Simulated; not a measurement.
Replacing Lu by In in Lu2Hg

```
Hg Lu
1.0
     0.00000    0.00000    5.64674
     3.68157   -3.68157    2.82337
     3.68157    3.68157   -2.82337
Hg Lu
2 4
Cartesian
  0.0000 0.0000 1.4117
  0.0000 0.0000 4.2351
  4.8450 1.1634 2.8234
  2.5182 1.1634 0.0000
  2.5182 -1.1634 2.8234
  4.8450 -1.1634 5.6467
```

All energies were calculated with an electronic-structure code (PBE; 420 eV; 8×8×8 Γ-centred mesh; fermi-dirac occupations of width 0.100 eV). Spin: none. Single points at fixed atoms.

Now every Lu is replaced by In on the same fractional sites, and the cell goes from 25.51 to 26.66 Å³ an atom (a = 5.913 Å, b = 5.983 Å, c = 5.983 Å, α = 104.13°, β = 119.61°, γ = 60.39°; 7×7×7 Γ-centred mesh, gaussian occupations of width 0.189 eV).

Question: Give the results for both cells and read them.

Answer: The runs give:

```json
{"quantity": "pressure (GPa)", "Lu2Hg": "4.2", "In2Hg": "1.5"}
{"quantity": "formation energy (eV/atom)", "Lu2Hg": "-0.136", "In2Hg": "0.047"}
```

Mean Bader charges in e: Lu +0.79 becomes In +0.22; Hg -1.59 → -0.45. In is more electronegative than Lu (Pauling 1.78 against 1.27); its site ends 0.57 e more negative, though valence and size count here beside electronegativity; the Hg atoms balance it. Neither shows a clear gap on its mesh. At these unrelaxed cells the formation energy of Lu2Hg is the lower, by 0.18 eV an atom.

Origins: Lu2Hg, a known structure type with other elements put in, at an estimated volume; In2Hg, a known structure type with other elements put in, at an estimated volume. An invented cell need not be a known compound.

Caveats: atoms and cells are not relaxed; wide smearing; pressure is positive in compression; a dash marks a value that doesn't apply or isn't given.

Of two timed runs behind this (inputs of 6 atoms), the shorter took 73 s of wall time and the longer 85 s, on one thread (processor not recorded). The program was a development build.
